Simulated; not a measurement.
## Notes on ThOs2

```
Os Th
1.0
     0.00000    4.14652    0.00000
     4.14652    0.00000    0.00000
     2.07326    2.07326   -5.04195
Os Th
2 1
Direct
  0.75000 0.25000 0.50000
  0.25000 0.75000 0.50000
  0.00000 0.00000 0.00000
```

Level: PBE, no spin polarisation; 420 eV; 9×9×9 Γ-centred mesh; fermi-dirac occupations (width 0.1 eV); the program, fixed geometry.

Are the atoms at rest?

The forces vanish by the symmetry of the sites.

Metal or insulator?

It is a metal, with about 6.7 states/eV a cell as the mean within 0.25 eV of the Fermi level, mostly Os d (72 %) and Th d (14 %).

Is the cell too large or too small?

The pressure is -23.1 GPa (compression positive), so with the atoms held at these fractions the cell would first shrink. The principal stresses -23.7, -23.7, -22.1 GPa differ, so its shape would change too.

How is the charge shared?

Bader charges in e: Th +1.64, Os -0.82. In the mean Th gives up most and Os takes most.

Describe some of the short contacts.

Os–Os at 2.93 Å: least valence density 0.33 e/Å³ and ELF 0.40 there. Os–Th at 3.26 Å: least valence density 0.22 e/Å³ and ELF 0.26 there. Both are smooth PAW fields, read partly inside the augmentation spheres.

Is it stable against the elements?

1.08 eV an atom against the elements' usual phases (free molecules for gases, crystals otherwise, with no correction for O₂ or N₂), so at this geometry it isn't bound against them. Relaxing would lower it.

Origin: a known structure type with other elements, at an estimated volume, so it need not be a known compound. Caveats: many states at the Fermi level without spin polarisation, so a magnetic state may lie lower; atoms or cell far from equilibrium.

Cost: the run behind this (3 atoms in its input) took 24 s of wall time on one thread (processor not recorded). The program was a development build.
